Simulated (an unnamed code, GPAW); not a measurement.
KCl: PBE in single-zeta orbitals, run from Python

These are simulated results from GPAW 26.7.0, not measurements. The cell was built from a prototype and was relaxed with r2SCAN in plane waves (unnamed code). It may be hypothetical. It is a single sheet, repeated along a and b, with vacuum along c. All runs are without spin polarisation.

In-plane lattice: a = 5.153 Å, b = 5.153 Å, γ = 120.0°; thickness between the outer nuclei 0.01 Å. K has 3 Cl at 2.98 Å; Cl has 3 K at 2.98 Å.

The basis is minimal: single zeta, one radial function for each shell that the log's basis lists. It describes the filled bands fairly and the empty ones poorly.

The script, run.py:

```python
import json
from ase import Atoms
from gpaw import GPAW, PW, FermiDirac

atoms = Atoms(['K', 'Cl'],
              cell=[[5.15340301, 0.0, 0.0], [-2.5767015, 4.46297792, 0.0], [0.0, 0.0, 24.6]],
              scaled_positions=[[0.333333333, 0.666666667, 0.333496235], [0.666666667, 0.333333333, 0.333170431]],
              pbc=True)
calc = GPAW(mode='lcao', basis='sz(dzp)', h=0.2, xc='PBE', kpts={'size': (6, 6, 1), 'gamma': True},
            occupations=FermiDirac(0.02), maxiter=100, legacy_gpaw=True, txt='gpaw.txt')
atoms.calc = calc
res = {'energy': atoms.get_potential_energy(force_consistent=True)}
res['electrons'] = calc.get_number_of_electrons()
res['k'] = calc.get_ibz_k_points().tolist()
res['levels'] = [calc.get_eigenvalues(kpt=i).tolist() for i in range(len(res['k']))]
points = [[0.0, 0.0, 0.0], [0.5, 0.0, 0.0], [0.333333, 0.333333, 0.0]]
bands = calc.fixed_density(kpts=points, symmetry='off', txt='bands.txt')
res['points'] = [bands.get_eigenvalues(kpt=i).tolist() for i in range(len(points))]
json.dump(res, open('results.json', 'w'))
print('free energy (eV):', round(res['energy'], 5))
```

Command: `python run.py`.

The log gpaw.txt, trimmed of paths, versions and times, then the last line on the terminal. An iter line gives the energy in eV and the logarithms of the changes of orbitals (plane waves alone) and density (c: converged):

```
___ ___ ___ _ _ _
 |   |   |_  | | | |

 | | | | | . | | | |

 |__ |  _|___|_____|  26.7.0
 |___|_|

Input parameters:
  basis: sz(dzp)
  h: 0.2
  kpts: {gamma: True,
         size: (6, 6, 1)}
  maxiter: 100
  mode: lcao
  occupations: {fixmagmom: False,
                name: fermi-dirac,
                width: 0.02}
  xc: PBE

System changes: positions, numbers, cell, pbc, initial_charges, initial_magmoms

Initialize ...

species:
  K:
    name:    Potassium
    Z:       19.0
    valence: 9
    core:    10
    charge:  0.0  # [|e|]
    compensation charges:
      type: gauss
      rc: 0.35  # [Å]
      lmax: 2
    cutoffs:
      filter: 1.91  # [Å]
      core: 1.27  # [Å]
    projectors
    | kind |    occ | energy [eV] | rcut [Å] |

    |------|--------|-------------|----------|

    |   3s |  2.000 |     -35.338 |    1.122 |

    |   4s |  1.000 |      -2.319 |    1.122 |

    |   3p |  6.000 |     -18.813 |    1.106 |

    |    p |        |       8.398 |    1.106 |

    |    d |        |       0.000 |    0.937 |

    LCAO basis set for K:
      Name: sz(dzp)
      Number of radial functions: 4
      Number of spherical harmonics: 8
        l=0, rc=4.2656 Bohr: 3s-sz confined orbital
        l=0, rc=13.1094 Bohr: 4s-sz confined orbital
        l=1, rc=5.0312 Bohr: 3p-sz confined orbital
        l=1, rc=16.0000 Bohr: 4p-sz confined orbital
      Number of RI-basis functions 0

  Cl:
    name:    Chlorine
    Z:       17.0
    valence: 7
    core:    10
    charge:  0.0  # [|e|]
    compensation charges:
      type: gauss
      rc: 0.25  # [Å]
      lmax: 2
    cutoffs:
      filter: 1.40  # [Å]
      core: 1.49  # [Å]
    projectors
    | kind |    occ | energy [eV] | rcut [Å] |

    |------|--------|-------------|----------|

    |   3s |  2.000 |     -20.689 |    0.794 |

    |   3p |  5.000 |      -8.594 |    0.794 |

    |    s |        |       6.523 |    0.794 |

    |    p |        |      18.617 |    0.794 |

    |    d |        |       0.000 |    0.794 |

    LCAO basis set for Cl:
      Name: sz(dzp)
      Number of radial functions: 2
      Number of spherical harmonics: 4
        l=0, rc=5.1719 Bohr: 3s-sz confined orbital
        l=1, rc=6.2656 Bohr: 3p-sz confined orbital
      Number of RI-basis functions 0

Reference energy: -28937.202614  # eV

Spin-paired calculation

Convergence criteria:
 Maximum [total energy] change in last 3 cyles: 0.0005 eV / valence electron
 Maximum integral of absolute [dens]ity change: 0.0001 electrons / valence electron
 Maximum integral of absolute [eigenst]ate change: 4e-08 eV^2 / valence electron
 Maximum number of scf [iter]ations: 100
 (Square brackets indicate name in SCF output, whereas a 'c' in
 the SCF output indicates the quantity has converged.)

Symmetries present (total): 2

  ( 1  1  0)  ( 1  0  0)
  ( 0 -1  0)  ( 0  1  0)
  ( 0  0  1)  ( 0  0  1)

36 k-points: 6 x 6 x 1 Monkhorst-Pack grid + [1/12,1/12,0.000000]
13 k-points in the irreducible part of the Brillouin zone
       k-points in crystal coordinates                weights
   0:     0.00000000    0.00000000    0.00000000          1/36
   1:     0.16666667   -0.33333333    0.00000000          2/36
   2:     0.16666667   -0.16666667    0.00000000          4/36
   3:     0.16666667    0.00000000    0.00000000          2/36
   4:     0.33333333   -0.33333333    0.00000000          4/36
   5:     0.33333333   -0.16666667    0.00000000          4/36
   6:     0.33333333    0.00000000    0.00000000          2/36
   7:     0.33333333    0.33333333    0.00000000          2/36
   8:     0.33333333    0.50000000    0.00000000          4/36
   9:     0.50000000    0.00000000    0.00000000          1/36
          ...
  12:     0.50000000    0.50000000    0.00000000          2/36

Wave functions: LCAO
  Diagonalizer: Serial LAPACK
  Atomic Correction: dense with blas
  Data-type: complex

Occupation numbers: Fermi-Dirac:
  width: 0.0200  # eV

Eigensolver
   LCAO using direct dense diagonalizer

Densities:
  Coarse grid: 24*24*124 grid
  Fine grid: 48*48*248 grid
  Total Charge: 0.000000

Density mixing:
  Method: separate
  Backend: msr1
  Linear mixing parameter: 0.05
  old densities: 10
  Width of damping distribution: 1.1
  Damping of long wavelength oscillations: 20

Hamiltonian:
  XC and Coulomb potentials evaluated on a 48*48*248 grid
  Using the PBE Exchange-Correlation functional
  Interpolation: tri-quintic (5. degree polynomial)
  Poisson solver: FastPoissonSolver using
    Stencil: 8*3+1=25 point O(h^6) finite-difference Laplacian
    FFT axes: [np.int64(0), np.int64(1), np.int64(2)]
    FST axes: []

XC parameters: PBE with 2 nearest neighbor stencil

Total number of cores used: 1

Number of atoms: 2
Number of atomic orbitals: 12
Number of bands in calculation: 9
Number of valence electrons: 16
Bands to converge: occupied
Positions:
   0 K      0.000000    2.975319    8.204007    ( 0.0000,  0.0000,  0.0000)
   1 Cl     2.576702    1.487659    8.195993    ( 0.0000,  0.0000,  0.0000)

Unit cell:
           periodic     x           y           z      points  spacing
  1. axis:    yes    5.153403    0.000000    0.000000    24     0.1860
  2. axis:    yes   -2.576701    4.462978    0.000000    24     0.1860
  3. axis:    yes    0.000000    0.000000   24.600000   124     0.1984

  Lengths:   5.153403   5.153403  24.600000
  Angles:   90.000000  90.000000 120.000000

Effective grid spacing dv^(1/3) = 0.1993

iter:   1    -5.680186        c
iter:   2    -5.583256        c -1.15
iter:   3    -5.100739        c -1.18
iter:   4    -5.094692        c -1.90
iter:   5    -5.094993c       c -2.06
iter:   6    -5.094552c       c -2.72
iter:   7    -5.094545c       c -3.44
iter:   8    -5.094538c       c -3.66
iter:   9    -5.094538c       c -4.93c

Converged after 9 iterations.

Energy contributions relative to reference atoms: (reference = -28937.202614)

Kinetic:        +27.537029
Potential:      -24.108198
External:        +0.000000
XC:              -8.714991
Entropy (-ST):   -0.000000
Local:           +0.191621
SIC:             +0.000000
--------------------------
Free energy:     -5.094538
Extrapolated:    -5.094538

Showing only first 2 kpts
 Kpt  Band  Eigenvalues  Occupancy
  0     6     -4.83295    2.00000
  0     7     -4.72049    2.00000
  0     8     -0.55697    0.00000

  1     6     -4.90377    2.00000
  1     7     -4.63493    2.00000
  1     8      0.35184    0.00000

Fermi level: -3.83764

Gap: 3.908 eV
Transition (v -> c):
  (s=0, k=7, n=7, [0.33, 0.33, 0.00]) -> (s=0, k=0, n=8, [0.00, 0.00, 0.00])
Direct/indirect transitions are different
Direct gap: 4.164 eV
Transition at: (s=0, k=0, n=7, [0.00, 0.00, 0.00])

free energy (eV): -5.09454
```

The gap in the log is over the mesh alone; results.json adds the listed points. PBE in single-zeta orbitals gives a gap of 3.91 eV. On the same cell, plane-wave PBE (unnamed code, 6×6×1 k points and the special points) gives a gap of 4.77 eV and r2SCAN a gap of 5.61 eV; on shared hosts these took about 8.3 and 27 core-seconds on the 2-atom cell. Semilocal gaps usually lie below measured ones.
